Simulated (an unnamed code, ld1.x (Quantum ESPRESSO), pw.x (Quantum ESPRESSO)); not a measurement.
## Equation-of-state test of one RRKJ potential (Mn (Z = 25))

Mn (Z = 25), norm-conserving RRKJ (Kleinman–Bylander form), made with ld1.x (Quantum ESPRESSO) 7.5 (PBEsol, scalar-relativistic). Core [Ar], reference 3d5 4s2 4p0. Waves: 4p (bound, empty): rc 2.45 bohr; 3d (bound): rc 1.95 bohr; 4s (bound): rc 1.90 bohr. Local part: the s channel. Core correction: a·sin(br)/r model core, default radius (core density twice the valence density). rho0 = 0.005.

Crystal test: fcc Mn in pw.x 7.5, no spin, 16³ k-points, Fermi–Dirac smearing 0.01 Ry, cutoffs 85/340 Ry. The reference is all-electron LAPW (unnamed code) with the same functional, mesh and smearing; V0 and B0 come from Birch–Murnaghan fits to the pressures at five volumes. Errors are pseudo minus all-electron; Δ is the rms difference of the E(V) curves that follow from these fits, minima aligned, over ±6 % about the mean V0. Mesh and smearing are coarse, so the numbers serve the comparison and aren't converged zero-temperature values; the lattice is a test structure that the element need not adopt. Spin polarisation and strong correlation are left out, which matters for this element.

All-electron: a0 = 3.463 Å (V0 = 10.38 Å³/atom), B0 = 305.3 GPa.

Task: How far does the potential miss the all-electron equation of state?

Result: mean pressure error (GPa): +19.96. The pressure does not cross zero within the volumes sampled, so no fit is given. The largest radius (2.45 bohr) exceeds half the bond length (2.31 bohr), so the spheres overlap, which is one possible source of error among others. This is a poor potential for the solid. Atomic configuration tests: 1 of 7 tests not solved or not reliable.

```
V (Å³/atom)  P all-electron (GPa)  P pseudo (GPa)
      9.854                 17.95           41.50
     10.114                  8.55           30.12
     10.373                  0.34           20.13
     10.632                 -6.84           11.32
     10.892                -13.11            3.58
```

Task: At the middle volume, how do free energy and pressure move when the wave cutoff is lowered (ecutrho kept at four times it)?

Result:

| cutoff (Ry) | shift of F (meV/atom) | shift of P (GPa) |
| --- | --- | --- |
| 38 | +1577.5 | -189.38 |
| 51 | +43.2 | -0.38 |
| 68 | +7.2 | -1.34 |

The run at the middle volume (145 k-points, 7 iterations) took about 18 s on one core of a shared host (Neoverse-V1, 32 threads, 247 GiB, load 36).
